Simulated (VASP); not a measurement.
# BeS: molecular dynamics with a monitored distance, by stops when the distance exceeds

BeS, F-43m (no. 216), 16 atoms in the cell. PBE, molecular dynamics; PAW potentials S, Be (PBE set).

| Stops when the distance exceeds (Å) | Largest distance met (Å) | Steps run | Mean temperature (K) | Time (s) |
|---|---|---|---|---|
| 2.226 | 2.230 | 43 | 594 | 210 |
| 3.36 | 2.257 | 80 | 665 | 474 |

Limits: row 1: 43 fs of 16 atoms are too short for converged averages; row 2: 80 fs of 16 atoms are too short for converged averages.

## Input of the first row

INCAR:
```
GGA = PE ; PREC = Normal
ENCUT = 260 ; EDIFF = 1E-5
NELMIN = 4 ; NELM = 60
ALGO = Normal ; LREAL = Auto
LASPH = True ; ISMEAR = 0
SIGMA = 0.05 ; ISYM = 0
LWAVE = False ; LCHARG = False
IBRION = 0 ; NSW = 80
POTIM = 1.0 ; TEBEG = 1000
TEEND = 1000 ; ISIF = 2
MDALGO = 1 ; ANDERSEN_PROB = 0.05
RANDOM_SEED = 609197 0 0 ; VALUE_MAX = 2.226
VALUE_MIN = 1.05 ; KPAR = 2
```

KPOINTS:
```
k-points
0
Monkhorst-Pack
  2 2 2
```

ICONST:
```
R 1 12 7
```

POSCAR:
```
BeS
1.0
    0.0000000000      4.8500000000      4.8500000000
    4.8500000000      0.0000000000      4.8500000000
    4.8500000000      4.8500000000      0.0000000000
S Be
8 8
Direct
    0.3750000000      0.3750000000      0.3750000000
    0.3750000000      0.3750000000      0.8750000000
    0.3750000000      0.8750000000      0.3750000000
    0.3750000000      0.8750000000      0.8750000000
    0.8750000000      0.3750000000      0.3750000000
    0.8750000000      0.3750000000      0.8750000000
    0.8750000000      0.8750000000      0.3750000000
    0.8750000000      0.8750000000      0.8750000000
    0.0000000000      0.0000000000      0.0000000000
    0.0000000000      0.0000000000      0.5000000000
    0.0000000000      0.5000000000      0.0000000000
    0.0000000000      0.5000000000      0.5000000000
    0.5000000000      0.0000000000      0.0000000000
    0.5000000000      0.0000000000      0.5000000000
    0.5000000000      0.5000000000      0.0000000000
    0.5000000000      0.5000000000      0.5000000000
```

Commands:
```
cat potpaw_PBE.64/S/POTCAR potpaw_PBE.64/Be/POTCAR > POTCAR
mpirun -np 2 vasp_std > vasp.out
```

Changes of the last row against the first:
```
- VALUE_MAX = 2.226
+ VALUE_MAX = 3.36
```

VASP 6.6.1 took 210 s on 2 cores (Intel Xeon 6975P-C (Granite Rapids)), a shared host.
